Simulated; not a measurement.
# Ti2CuS4: the cost of one run

Program: an electronic-structure code, driven from Python. Level of theory: DFT LDA, plane waves, PAW. These are calculated values, not measurements.

## Step 1: The system

It takes space group Fd-3m (No. 227, cubic). Conventional cell: a = 10.006 Å, b = 10.006 Å, c = 10.006 Å, α = 90.00°, β = 90.00°, γ = 90.00°. Around Ti (site symmetry -3m) lie 6 S at 2.45 Å. Cu (site symmetry -43m) has 4 S at 2.26 Å in its first shell of neighbours. S (site symmetry 3m) has 1 Cu at 2.26 Å and 3 Ti at 2.45 Å in its first shell of neighbours.

The script holds or builds the structure itself.

## Step 2: The code

File ti2cus4_pdos.py:

```python
"""Projected density of states of Ti2CuS4."""

import warnings

import dft as az
import numpy as np

warnings.simplefilter("ignore", az.DeckWarning)

structure = (
    az.Lattice.of((0.0, 5.00295, 5.00295), (5.00295, 0.0, 5.00295), (5.00295, 5.00295, 0.0))
    .atom("Ti", (0.125, 0.125, 0.125))
    .atom("Ti", (0.625, 0.125, 0.125))
    .atom("Ti", (0.125, 0.125, 0.625))
    .atom("Ti", (0.125, 0.625, 0.125))
    .atom("Cu", (0.75, 0.75, 0.75))
    .atom("Cu", (0.5, 0.5, 0.5))
    .atom("S", (0.88025, 0.88025, 0.88025))
    .atom("S", (0.89075, 0.36975, 0.36975))
    .atom("S", (0.88025, 0.88025, 0.35925))
    .atom("S", (0.36975, 0.89075, 0.36975))
    .atom("S", (0.35925, 0.88025, 0.88025))
    .atom("S", (0.36975, 0.36975, 0.36975))
    .atom("S", (0.88025, 0.35925, 0.88025))
    .atom("S", (0.36975, 0.36975, 0.89075))
)

calculation = (
    structure.calculation()
    .functional("lda")
    .basis(470)
    .kpoints(5, 5, 5)
    .occupations("Gaussian")
    .scf(extra_bands=34)
    .density_of_states(projected=True, energy_step=0.1)
)
def show(event):
    row = event["data"]
    if event["event"] == "scf_iter" and row.get("harris_foulkes_ev") is not None:
        print(f"  iteration {row['iter']:3d}  Harris-Foulkes {row['harris_foulkes_ev']:.5f} eV  residual {row['dr2_ev']:.2e}")


outcome = calculation.session().plan().execute(on_event=show)
data = outcome.report

dos = outcome.density_of_states()
energy = np.asarray(dos.energies_ev) - dos.fermi_ev
curves = {}
for site in outcome.projected_density_of_states().sites:
    for shell in site.shells:
        weight = sum(np.sum(curve.g_bin_mean_per_ev, axis=0) for curve in shell.curves)
        name = f"{site.species} {shell.label}"
        curves[name] = curves.get(name, 0) + weight

step = energy[1] - energy[0]
windows = [(-10, -5), (-5, 0), (0, 4)]
print("states by shell in windows of E - E_F (eV):", windows)
for name, g in curves.items():
    print(f"{name:8s}", " ".join(f"{step * g[(energy >= a) & (energy < b)].sum():8.3f}" for a, b in windows))
filled = (energy < 0) & (energy > -10)
for name, g in curves.items():
    if g[filled].sum() * step > 0.5:
        print(f"centre of {name}: {np.average(energy[filled], weights=g[filled]):.2f} eV")
```

## Step 3: The input behind the calls

The engine receives this input:

```yaml
crystal:
  lattice:
    - [0.0, 5.00295, 5.00295]
    - [5.00295, 0.0, 5.00295]
    - [5.00295, 5.00295, 0.0]
  atoms:
    - { symbol: Ti, position: [0.125, 0.125, 0.125] }
    - { symbol: Ti, position: [0.625, 0.125, 0.125] }
    - { symbol: Ti, position: [0.125, 0.125, 0.625] }
    - { symbol: Ti, position: [0.125, 0.625, 0.125] }
    - { symbol: Cu, position: [0.75, 0.75, 0.75] }
    - { symbol: Cu, position: [0.5, 0.5, 0.5] }
    - { symbol: S, position: [0.88025, 0.88025, 0.88025] }
    - { symbol: S, position: [0.89075, 0.36975, 0.36975] }
    - { symbol: S, position: [0.88025, 0.88025, 0.35925] }
    - { symbol: S, position: [0.36975, 0.89075, 0.36975] }
    - { symbol: S, position: [0.35925, 0.88025, 0.88025] }
    - { symbol: S, position: [0.36975, 0.36975, 0.36975] }
    - { symbol: S, position: [0.88025, 0.35925, 0.88025] }
    - { symbol: S, position: [0.36975, 0.36975, 0.89075] }
basis:
  ecutwfc: 470.0
kpoints:
  mp_grid:
    grid: [5, 5, 5]
hamiltonian:
  xc: lda
scf:
  n_extra_bands: 34
  occupations:
    method: gaussian
output:
  dos:
    de: 0.1
    projected: true
```

## Step 4: The run

Launch:

```console
$ python ti2cus4_pdos.py
```

What time and memory should one allow on 1 thread of Arm Neoverse V1, shared host?

About 30 s, with a peak of 0.7 GiB.
